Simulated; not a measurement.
These are results of DFT PBE, scalar-relativistic, plane waves, PAW, not measurements. Settings: cutoff 420 eV, Γ-centred meshes spaced at most about 0.3 Å⁻¹ (2π included), Gaussian smearing. Collinear spin in cells that started with moments and kept them past the coarse steps, no spin elsewhere.

These are static total energies at zero pressure.

Two relaxed structures of MnF₂:

1. (site moments Mn 4.4 μB)

Space group Fm-3m (No. 225). a = 5.236 Å, b = 5.236 Å, c = 5.236 Å, α = 90.00°, β = 90.00°, γ = 90.00°
| atom | site | symmetry | x | y | z |
| --- | --- | --- | --- | --- | --- |
| Mn | 4a | m-3m | 0.0000 | 0.0000 | 0.0000 |
| F | 8c | -43m | 0.2500 | 0.7500 | 0.7500 |

2. (site moments Mn 4.2; F 0.1 (×2) μB)

Space group P-3m1 (No. 164). a = 3.343 Å, b = 3.343 Å, c = 5.055 Å, α = 90.00°, β = 90.00°, γ = 120.00°
| atom | site | symmetry | x | y | z |
| --- | --- | --- | --- | --- | --- |
| Mn | 1b | -3m. | 0.0000 | 0.0000 | 0.5000 |
| F | 2d | 3m. | 0.6667 | 0.3333 | 0.3101 |

Problem. Which is lower in energy, and by how much?

Solution. Cell 1 is lower, by 14 meV/atom. Cell 1 has the fluorite type, space group Fm-3m (No. 225), 12.0 Å³/atom and a gap of 1.92 eV on its mesh; cell 2 has the cadmium iodide type, space group P-3m1 (No. 164), 16.3 Å³/atom and a gap of 1.87 eV. Counting F atoms around Mn (those within 1.25 times the shortest such distance or 1.15 times the sum of covalent radii), cell 1 has Mn 8 and cell 2 has Mn 6. In cell 1, around Mn lie 8 F at 2.27 Å; F is surrounded by 4 Mn at 2.27 Å and 6 F at 2.62 Å. In cell 2, Mn has 6 F at 2.16 Å; F has 3 Mn at 2.16 Å. Both come from invented guesses. The part of the Crystallography Open Database at hand lists MnF2 in space groups No. 111, 136; no cell shown has one of them.

No dispersion correction is applied, so the spacing and binding between layers, chains or molecules are poorly described (P-3m1), and this can change margins and order among such cells. Kohn–Sham gaps at this level usually fall short of measured ones. No Hubbard U is applied to the 3d shell of Mn. The magnetic state reached may not be the lowest. Cells relaxed within their symmetry can be saddle points. Some candidate types were left out of the draw beforehand, so a known form may be missing.

Of two of the runs behind this (PBE cell relaxation; inputs of 3 atoms), the shorter needed 19 s of wall time and the longer 94 s, on one thread of AMD EPYC 7R43 (Zen 3). Launch command: `dft run input.yaml --threads 1 --pin off --max-ram 2560MiB --backend cpu --events-out ev --progress --plain --runs-dir out`. The hosts were shared with other jobs. The program was a development build.
